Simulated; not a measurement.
# Energy, volume and coordination in Cs4ErTe

Theory: DFT PBE, scalar-relativistic, plane waves, PAW, and for the lanthanide a 4f-in-core norm-conserving potential. All cells share a 770 eV cutoff and Γ-centred k meshes spaced at most about 0.3 Å⁻¹ (about 0.25 or finer for metals, 2π included). No spin polarisation.

Temperature and zero-point effects are left out. Rows are sorted by volume; energies count from the lowest form computed. Coordination counts Cs or Er atoms around Te (for each partner element, those within 1.25 times its shortest distance or 1.15 times the sum of covalent radii, where it is the nearest in units of that sum or under 1.3; a plus sign parts groups by distance over the sum of covalent radii).

| row | form | source | atoms | coordination | V (Å³/atom) | gap on mesh (eV) | ΔE (meV/atom) |
| --- | --- | --- | --- | --- | --- | --- | --- |
| 1 | I422 | invented | 6 | Te 2+8 | 66.9 | 0 | 0 |
| 2 | R-3m | invented | 6 | Te 8 | 69.5 | 0 | ? |
| 3 | P4/mmm | invented | 6 | Te 8 | 75.6 | 0 | 125 |
| 4 | P6mm | invented | 6 | Te 1+6 | 77.7 | 0 | 70 |
| 5 | P-3m1 | invented | 6 | Te 6 | 78.0 | 0 | 137 |

The cell of row 2:

```yaml
crystal:
  lattice:
    - [3.04084, 1.75563, 13.01521]
    - [-3.04084, 1.75563, 13.01521]
    - [0.00000, -3.51126, 13.01521]
  atoms:
    - { symbol: Cs, position: [0.39561, 0.39561, 0.39561] }
    - { symbol: Cs, position: [0.86938, 0.86938, 0.86938] }
    - { symbol: Cs, position: [0.13062, 0.13062, 0.13062] }
    - { symbol: Cs, position: [0.60439, 0.60439, 0.60439] }
    - { symbol: Er, position: [0.00000, 0.00000, 0.00000] }
    - { symbol: Te, position: [0.50000, 0.50000, 0.50000] }
```

**Question.** How far above the lowest form does the open row lie?

**Answer.** 124 meV/atom, which puts it above row 4 and level, within the accuracy, with row 3. Counting Cs or Er atoms around Te, row 2 has Te 8 and the lowest form (row 1) has Te 2+8.

An observed structure of this formula, if there is one, may be missing.

The k mesh leaves some 4 meV/atom of noise in the energy of each metallic cell. Spin–orbit coupling, which can matter for Te, is left out. Cells relaxed within their symmetry can be saddle points. Some candidate types were left out of the draw beforehand, so a known form may be missing.

The lanthanide is trivalent by construction, without f bands, f moments or other valences.
